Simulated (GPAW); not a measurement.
Runs of GPAW 26.7.0 on CdO. It takes space group Fm-3m (No. 225, cubic). Conventional cell: a = 4.211 Å, b = 4.211 Å, c = 4.211 Å, α = 90.00°, β = 90.00°, γ = 90.00°. Cd (site symmetry m-3m) is surrounded by 6 O at 2.11 Å. Around O (site symmetry m-3m) lie 6 Cd at 2.11 Å. The cell was built by a generator and isn't the measured one.

| task | level | potentials or basis | band path | band points | gap on the mesh (eV) | pressure (GPa) |
| --- | --- | --- | --- | --- | --- | --- |
| single point | TB-mBJ | GPAW PAW data sets for LDA (gpaw-data 1.2.1), pw | - | - | (a) | - |
| band structure | r2SCAN | GPAW PAW data sets (gpaw-data 1.2.1), pw | GXWKGLUWLK,UX | 100 | 0.79 | 105.0 |
| band structure | LDA | the program's PAW data sets (release 1.2.1) made for this functional, pw | GXWKGLUWLK,UX | 60 | 0.17 | 87.2 |
| band structure | GLLB-SC | the program's PAW data sets (release 1.2.1) made for this functional, pw | GXWKGLUWLK,UX | 60 | 1.32 | - |

Alike in all rows: no spin polarisation; cell as given; k mesh 8 × 8 × 8; cutoff (eV) 600; smearing fermi-dirac 0.05 eV.

**Question.** Fill in the values left out.

**Answer.** (a) 2.04.

Caveats: a model potential gives levels but no total energy (some runs); the PAW data sets were made with another functional, which shifts forces and pressure a little (some runs); the cutoff is short for stress and forces, so pressures can be off by a GPa or more (some runs); the pressure on the cell as given is tens of GPa (some runs); the GLLB-SC gap is the Kohn-Sham gap of the path plus the derivative discontinuity (some runs).

A k mesh can miss the band edges, and the runs leave out spin-orbit coupling on Cd.

Runs at the PBE level aren't shown here.

Wall time of the runs with 2 atoms in the input: LDA band structure, 15 s; GLLB-SC band structure, 34 s; TB-mBJ single point, 48 s; r2SCAN band structure, 97 s. They ran on one thread of various AMD EPYC, Arm Neoverse and Intel Xeon processors. The times give a sense of scale, and aren't a controlled comparison. The hosts were shared, so the times are rough.
